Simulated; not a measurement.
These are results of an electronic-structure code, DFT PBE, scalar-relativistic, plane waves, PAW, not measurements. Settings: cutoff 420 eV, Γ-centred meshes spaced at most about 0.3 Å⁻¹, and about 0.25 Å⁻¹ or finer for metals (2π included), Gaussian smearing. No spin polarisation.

These are static total energies at zero pressure.

**Question.** Which of these relaxed structures of In2Sb3O is the lowest in energy?
A.

Space group P-3m1 (No. 164). a = 3.837 Å, b = 3.837 Å, c = 11.614 Å, α = 90.00°, β = 90.00°, γ = 120.00°
```json
{"atom": "In", "site": "2d", "symmetry": "3m.", "x": "0.6667", "y": "0.3333", "z": "0.8900"}
{"atom": "Sb", "site": "2d", "symmetry": "3m.", "x": "0.6667", "y": "0.3333", "z": "0.3186"}
{"atom": "Sb", "site": "1b", "symmetry": "-3m.", "x": "0.0000", "y": "0.0000", "z": "0.5000"}
{"atom": "O", "site": "1a", "symmetry": "-3m.", "x": "0.0000", "y": "0.0000", "z": "0.0000"}
```

B.

Space group P-3m1 (No. 164). a = 4.381 Å, b = 4.381 Å, c = 11.186 Å, α = 90.00°, β = 90.00°, γ = 120.00°
```json
{"atom": "In", "site": "2c", "symmetry": "3m.", "x": "0.0000", "y": "0.0000", "z": "0.1783"}
{"atom": "Sb", "site": "2d", "symmetry": "3m.", "x": "0.6667", "y": "0.3333", "z": "0.6686"}
{"atom": "Sb", "site": "1b", "symmetry": "-3m.", "x": "0.0000", "y": "0.0000", "z": "0.5000"}
{"atom": "O", "site": "1a", "symmetry": "-3m.", "x": "0.0000", "y": "0.0000", "z": "0.0000"}
```

**Answer.** B. The other, A, lies 19 meV/atom higher. Counting In or Sb atoms around O (for each partner element, those within 1.25 times its shortest distance or 1.15 times the sum of covalent radii, where it is the nearest in units of that sum or under 1.3; the shortest distance is added where it exceeds 1.18 times the sum of covalent radii): B has O 2; A has O 6 from 2.6 Å. A holds Sb–Sb nets (shortest 3.06 Å); in B the shortest Sb–Sb distance is 3.15 Å, near bonding range too. Both come from invented guesses. The lowest form computed isn't among them: it has space group P-4m2 (No. 115), 26.3 Å³/atom and lies 38 meV/atom below the best shown.

For metals, differences of a few meV/atom aren't resolved. These runs have no spin–orbit coupling, which can matter for Sb. Cells relaxed within their symmetry can be saddle points. Some types were kept out of the candidates beforehand, so the set may lack a known form.
